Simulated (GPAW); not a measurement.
Crystal: InPd.

```xyz
2
Lattice="0.0000 2.7461 2.7461 2.7461 0.0000 2.7461 2.7461 2.7461 0.0000" Properties=species:S:1:pos:R:3 pbc="T T T"
In    0.0000    0.0000    0.0000
Pd    2.7461    2.7461    2.7461
```

The cell was built by a generator and needn't be a form met in nature.

```yaml
Program: GPAW 26.7.0
Task: relaxation of cell and atoms
Functional: revPBE
Potentials_or_basis: the program's PAW data sets (release 1.2.1) made for this functional
Cutoff: 600 eV
Basis: pw
k_mesh: 8 × 8 × 8
Occupations: fermi-dirac, width 0.05 eV
Spin: no spin polarisation
```

At the start: pressure 1.8 GPa; volume 20.71 Å³/atom.

Problem. How do energy, volume and symmetry change on relaxing?

Solution. Over 3 steps the energy falls by 2.6 meV/atom and the volume is 21.16 Å³/atom (+2.2 %); space group Fm-3m (No. 225, to 0.05 Å).

The path:
```tsv
step	energy change (eV)	largest force (eV/Å)	pressure (GPa)	volume (Å³)
1	0.0000	0.0000	1.82	41.42
2	-0.0021	0.0000	1.39	41.63
3	-0.0052	0.0000	0.05	42.31
```

Final structure:
```
In Pd
1.0
     0.00000    2.76574    2.76574
     2.76574    0.00000    2.76574
     2.76574    2.76574    0.00000
In Pd
1 1
Direct
  0.00000 0.00000 0.00000
  0.50000 0.50000 0.50000
```

Caveat: the real-space grid changes only in steps as the cell moves.

Time and hardware: the revPBE cell relaxation behind this (2 atoms in its input) needed 68 s of wall time on one thread of Intel Xeon Platinum 8259CL (Skylake/Cascade Lake). The host was shared, so the time is rough.
